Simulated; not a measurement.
This AlGa₃N₄ structure is the end of a relaxation. The cell was found from a structure generator's guess, not taken from experiment.

Theory: DFT PBE, scalar-relativistic, plane waves, PAW. Cutoff 420 eV, Γ-centred mesh, Gaussian smearing, no spin polarisation.

```cif
data_structure
_symmetry_space_group_name_H-M 'P 1'
_symmetry_Int_Tables_number 1
_cell_length_a 5.1762
_cell_length_b 5.1762
_cell_length_c 5.1762
_cell_angle_alpha 131.903
_cell_angle_beta 131.903
_cell_angle_gamma 70.383
_cell_volume 75.29
loop_
_atom_site_label
_atom_site_type_symbol
_atom_site_fract_x
_atom_site_fract_y
_atom_site_fract_z
_atom_site_occupancy
Al1 Al 0.00000 0.00000 0.00000 1
Ga1 Ga 0.25000 0.75000 0.50000 1
Ga2 Ga 0.75000 0.25000 0.50000 1
Ga3 Ga 0.50000 0.50000 0.00000 1
N1 N 0.50000 0.00000 0.50000 1
N2 N 0.00000 0.50000 0.50000 1
N3 N 0.24304 0.24304 0.00000 1
N4 N 0.75696 0.75696 0.00000 1
```

Formation energies are uncorrected and refer to the elements' standard structures at the same level (N₂ as a molecule).

(1) What space group does it have?

(2) What is its formation energy per atom?

(3) Is it a metal?

Results:

(1) I4/mmm (No. 139), with Al and Ga ordered on rock salt sites. Conventional cell: a = 4.219 Å, c = 8.460 Å. Al is surrounded by 6 N at 2.06–2.11 Å; Ga on a site of symmetry -4m2 has 6 N at 2.11–2.12 Å; Ga on a site of symmetry 4/mmm is surrounded by 6 N at 2.11–2.17 Å; N on a site of symmetry mmm is surrounded by 2 Al at 2.11 Å and 4 Ga at 2.11–2.12 Å; 1 more site not described.

(2) −0.250 eV/atom.

(3) No, the gap on the 10×10×10 mesh is 0.74 eV.

The last run used a 10×10×10 mesh for its 8-atom cell and Gaussian smearing of 0.02 eV. Kohn–Sham gaps at this level usually fall short of measured ones. Symmetry constrained the relaxation, so the result can be a saddle point. Another cell of AlGa3N4 relaxed alike, in P-4m2, lies 0.41 eV/atom lower, so this cell isn't the stable form at this level.

Wall times with 8 atoms in the input, where recorded: PBE single point (2 runs), 2.8 to 10 s each; PBE cell relaxation (3 runs), 10 to 22 s each. They ran on one thread of AMD EPYC 9B45 (Zen 5). Launch command: `dft run input.yaml --threads 1 --pin off --max-ram 2560MiB --backend cpu --events-out ev --progress --plain --runs-dir out`. Each time covers all that its run computed. The hosts were shared with other jobs. The program was a development build.
